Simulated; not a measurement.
Is this Y2C3 structure a true minimum?

It was reached by relaxing an invented guess, and it needn't be the stable form of this composition.

Method: DFT PBE, scalar-relativistic, plane waves, PAW. Cutoff 420 eV; k points 10×10×8 on the computed 5-atom cell (Γ-centred); Gaussian smearing, width 0.10 eV; no spin polarisation.

The cell below (5 atoms, space group C2/m (No. 12)) is relaxed within its symmetry.

```
Y C
1.0
     2.62935   -2.59754    0.00012
     2.62935    2.59754    0.00012
    -1.21648    0.00000    5.16531
Y C
2 3
Cartesian
  0.1100 0.0000 4.0899
  3.9322 0.0000 1.0757
  2.7063 0.0000 3.7653
  1.3360 0.0000 1.4003
  2.0211 0.0000 2.5828
```

For the test a repeat of it with 10 atoms (edges 3.70, 5.31, 7.39 Å) was strained at random (σ = 1.5 % a component), the atoms were moved at random (σ = 0.15 Å), and all was relaxed again on a coarse 6×4×4 mesh (in the run’s order of axes) with 0.20 eV smearing, with no symmetry imposed.

Q: Is the structure stable against such a distortion?

A: It returns, within 1 meV/atom of the unmoved cell on that mesh and with the same symmetry when read at 0.1 Å (P-1 at 0.01 Å, so small strains and shifts remain). No instability shows in this cell; modes of other wave vectors, which need another repeat, aren't tested.

Wall-clock times, where recorded: PBE single point (10 atoms), 14 s; PBE cell relaxation (2 runs, 5 to 10 atoms), 1.9 to 4.1 min each. They ran on one thread of Arm Neoverse V2. The times give a sense of scale, and aren't a controlled comparison. The hosts were shared, and the program was a development build.
